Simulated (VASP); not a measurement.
Wanted: the native input for a VASP 6.6.1 run.

```
Task                   : relaxation of cell and atoms
Functional             : PBE
Potentials or basis    : VASP PAW PBE potentials, release 64 (Ge_d, Sb, Te)
Cutoff                 : 520 eV
k mesh                 : 3 × 3 × 3
Occupations            : gaussian, width 0.15 eV
Spin                   : no spin polarisation
Further INCAR settings : PREC = Normal; ALGO = Fast; EDIFF = 0.0001; IBRION = 2; EDIFFG = -0.08; NSW = 24; ISIF = 3
```

The structure of GeSb2Te4 lies in POSCAR:

```
GeSb2Te4
1.0
   -2.9716070000      2.9716070000      5.9719935300
    2.9716070000     -2.9716070000      5.9719935300
    2.9716070000      2.9716070000     -5.9719935300
Ge Sb Te
1 2 4
Direct
    0.0000000000      0.0000000000      0.0000000000
    0.7500000000      0.2500000000      0.5000000000
    0.2500000000      0.7500000000      0.5000000000
    0.4000000100      0.4000000100      0.5400000200
    0.5999999900      0.1400000100      0.0000000000
    0.8599999900      0.8599999900      0.4599999800
    0.1400000100      0.5999999900      0.0000000000
```

The cell was built by a generator and needn't be a form met in nature.

One way to write it, as run:

INCAR

```
ALGO = Fast
EDIFF = 1E-4
EDIFFG = -0.08
ENCUT = 520
GGA = PE
IBRION = 2
ISIF = 3
ISMEAR = 0
LASPH = True
LCHARG = False
LREAL = False
LWAVE = False
NELM = 60
NSW = 24
PREC = Normal
SIGMA = 0.15
```

KPOINTS

```
k-points
0
Gamma
  3 3 3
```

Potentials or basis: VASP PAW PBE potentials, release 64 (Ge_d, Sb, Te).

Launch:

```console
$ cat potpaw_PBE.64/Ge_d/POTCAR potpaw_PBE.64/Sb/POTCAR potpaw_PBE.64/Te/POTCAR > POTCAR
$ mpirun -np 4 vasp_std > vasp.out
```

It gave:

```json
{
  "Relaxed volume": "41.93 Å³/atom",
  "Relaxed cell": "a = 8.017 Å, b = 8.017 Å, c = 8.017 Å, α = 130.20°, β = 130.20°, γ = 73.08°",
  "Space group after relaxing (to 0.05 Å)": "I-42m (No. 121)",
  "Energy gained by relaxing": "908.9 meV/atom",
  "Ionic steps": "11",
  "Pressure after relaxing": "0.0 GPa",
  "Largest force after relaxing": "0.055 eV/Å",
  "Band gap on the k mesh": "none (metal or under the smearing width)"
}
```

Caveat: the k mesh is coarse (spacing up to 0.50 Å⁻¹), so the values aren't converged; the volume moved by over 15 % at a fixed basis, so the end points are rough; the relaxation stopped at a loose force limit of 0.08 eV/Å, so its end isn't a converged minimum.

Run time: 99 s on 4 MPI ranks on Intel(R) Xeon(R) 6975P-C (Granite Rapids), on a shared host, peak memory 0.16 GiB a rank.
